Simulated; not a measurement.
Input, command and steps of a relaxation.

```yaml
crystal:
  lattice:
    - [3.8727563716, -4.2600848423, 0.0]
    - [3.8727563716, 4.2600848423, 0.0]
    - [0.0, 0.0, 6.8953738625]
  atoms:
    - { symbol: Cs, position: [0.0, 0.5, 0.0] }
    - { symbol: Cs, position: [0.5, 0.0, 0.5] }
    - { symbol: Hg, position: [0.5, 0.5, 0.0] }
    - { symbol: Hg, position: [0.5, 0.5, 0.5] }
basis:
  ecutwfc: 420
kpoints:
  mp_grid: { grid: [4, 4, 4] }
hamiltonian:
  xc: pbe
scf:
  occupations: { method: gaussian, width: 0.1 }
  lower_state_search: "off"
output:
  forces: true
  stress: true
  eigenvalues: true
relax:
  adjacent_minimum: "off"
  f_tol: 0.04
  max_steps: 70
  cell: { stress_tol: 0.4 }
```

```bash
dft run input.yaml --threads 1 --pin off --max-ram 2560MiB --backend cpu --events-out ev --progress --plain --runs-dir out
```

These are results of DFT PBE, scalar-relativistic, plane waves, PAW, not measurements.

Of 10 frames 10 are shown, positions in Å and forces in eV/Å; the SCF threshold varies from step to step. Steps run on the plane waves of an earlier cell, with a Pulay correction in the pressure. The basis is chosen afresh for the last frame, the zero of the energies, and at times for earlier ones too; energy and pressure step there, also at an unchanged geometry. Here that happened at step 6 (-18 meV/atom, 0.5 GPa); the frames before carry an error of that size.

```xyz
4
Lattice="3.8728 -4.2601 0.0000 3.8728 4.2601 0.0000 0.0000 0.0000 6.8954" Properties=species:S:1:pos:R:3:forces:R:3 pbc="T T T" step=1 free_energy_over_end_meV_per_atom=566.77 pressure_GPa=4.81
Cs    1.9364    2.1300    0.0000    0.0000    0.0000    0.0000
Cs    1.9364   -2.1300    3.4477    0.0000    0.0000    0.0000
Hg    3.8728    0.0000    0.0000    0.0000    0.0000    0.0000
Hg    3.8728    0.0000    3.4477    0.0000    0.0000    0.0000
4
Lattice="4.0270 -4.4678 0.0000 4.0270 4.4678 0.0000 0.0000 0.0000 6.8161" Properties=species:S:1:pos:R:3:forces:R:3 pbc="T T T" step=2 free_energy_over_end_meV_per_atom=349.35 pressure_GPa=2.91
Cs    2.0135    2.2339    0.0000    0.0000    0.0000    0.0000
Cs    2.0135   -2.2339    3.4080    0.0000    0.0000    0.0000
Hg    4.0270    0.0000    0.0000    0.0000    0.0000    0.0000
Hg    4.0270    0.0000    3.4080    0.0000    0.0000    0.0000
4
Lattice="4.1815 -4.6775 0.0000 4.1815 4.6775 0.0000 0.0000 0.0000 6.6581" Properties=species:S:1:pos:R:3:forces:R:3 pbc="T T T" step=3 free_energy_over_end_meV_per_atom=197.48 pressure_GPa=1.68
Cs    2.0907    2.3388    0.0000    0.0000    0.0000    0.0000
Cs    2.0907   -2.3388    3.3291    0.0000    0.0000    0.0000
Hg    4.1815    0.0000    0.0000    0.0000    0.0000    0.0000
Hg    4.1815    0.0000    3.3291    0.0000    0.0000    0.0000
4
Lattice="4.3594 -4.8905 0.0000 4.3594 4.8905 0.0000 0.0000 0.0000 6.3933" Properties=species:S:1:pos:R:3:forces:R:3 pbc="T T T" step=4 free_energy_over_end_meV_per_atom=91.75 pressure_GPa=0.80
Cs    2.1797    2.4453    0.0000    0.0000    0.0000    0.0000
Cs    2.1797   -2.4453    3.1966    0.0000    0.0000    0.0000
Hg    4.3594    0.0000    0.0000    0.0000    0.0000    0.0000
Hg    4.3594    0.0000    3.1966    0.0000    0.0000    0.0000
4
Lattice="4.5364 -5.0759 0.0000 4.5364 5.0759 0.0000 0.0000 0.0000 6.0559" Properties=species:S:1:pos:R:3:forces:R:3 pbc="T T T" step=5 free_energy_over_end_meV_per_atom=47.93 pressure_GPa=0.23
Cs    2.2682    2.5380    0.0000    0.0000    0.0000    0.0000
Cs    2.2682   -2.5380    3.0280    0.0000    0.0000    0.0000
Hg    4.5364    0.0000    0.0000    0.0000    0.0000    0.0000
Hg    4.5364    0.0000    3.0280    0.0000    0.0000    0.0000
4
Lattice="4.5364 -5.0759 0.0000 4.5364 5.0759 0.0000 0.0000 0.0000 6.0559" Properties=species:S:1:pos:R:3:forces:R:3 pbc="T T T" step=6 free_energy_over_end_meV_per_atom=30.30 pressure_GPa=0.70
Cs    2.2682    2.5380    0.0000    0.0000    0.0000    0.0000
Cs    2.2682   -2.5380    3.0280    0.0000    0.0000    0.0000
Hg    4.5364    0.0000    0.0000    0.0000    0.0000    0.0000
Hg    4.5364    0.0000    3.0280    0.0000    0.0000    0.0000
4
Lattice="4.6681 -5.1908 0.0000 4.6681 5.1908 0.0000 0.0000 0.0000 6.0138" Properties=species:S:1:pos:R:3:forces:R:3 pbc="T T T" step=7 free_energy_over_end_meV_per_atom=12.85 pressure_GPa=0.46
Cs    2.3340    2.5954    0.0000    0.0000    0.0000    0.0000
Cs    2.3340   -2.5954    3.0069    0.0000    0.0000    0.0000
Hg    4.6681    0.0000    0.0000    0.0000    0.0000    0.0000
Hg    4.6681    0.0000    3.0069    0.0000    0.0000    0.0000
4
Lattice="4.8570 -5.3390 0.0000 4.8570 5.3390 0.0000 0.0000 0.0000 6.0663" Properties=species:S:1:pos:R:3:forces:R:3 pbc="T T T" step=8 free_energy_over_end_meV_per_atom=1.47 pressure_GPa=0.09
Cs    2.4285    2.6695    0.0000    0.0000    0.0000    0.0000
Cs    2.4285   -2.6695    3.0332    0.0000    0.0000    0.0000
Hg    4.8570    0.0000    0.0000    0.0000    0.0000    0.0000
Hg    4.8570    0.0000    3.0332    0.0000    0.0000    0.0000
4
Lattice="4.9324 -5.3847 0.0000 4.9324 5.3847 0.0000 0.0000 0.0000 6.0609" Properties=species:S:1:pos:R:3:forces:R:3 pbc="T T T" step=9 free_energy_over_end_meV_per_atom=0.56 pressure_GPa=0.01
Cs    2.4662    2.6924    0.0000    0.0000    0.0000    0.0000
Cs    2.4662   -2.6924    3.0304    0.0000    0.0000    0.0000
Hg    4.9324    0.0000    0.0000    0.0000    0.0000    0.0000
Hg    4.9324    0.0000    3.0304    0.0000    0.0000    0.0000
4
Lattice="4.9324 -5.3847 0.0000 4.9324 5.3847 0.0000 0.0000 0.0000 6.0609" Properties=species:S:1:pos:R:3:forces:R:3 pbc="T T T" step=10 free_energy_over_end_meV_per_atom=0.00 pressure_GPa=0.01
Cs    2.4662    2.6924    0.0000    0.0000    0.0000    0.0000
Cs    2.4662   -2.6924    3.0304    0.0000    0.0000    0.0000
Hg    4.9324    0.0000    0.0000    0.0000    0.0000    0.0000
Hg    4.9324    0.0000    3.0304    0.0000    0.0000    0.0000
```

The start is a random arrangement. The cell swells from 56.9 to 80.5 Å³ an atom, so the end can be far from any stable crystal. At the end the space group is Cccm (tolerance 0.05 Å).

The run took 3.7 min on 1 thread of Intel(R) Xeon(R) Platinum 8259CL CPU @ 2.50GHz (Skylake/Cascade Lake), on a shared host, peak memory 0.65 GiB.

The k mesh is coarse. Spin–orbit coupling is left out, which can shift energies with elements as heavy as these.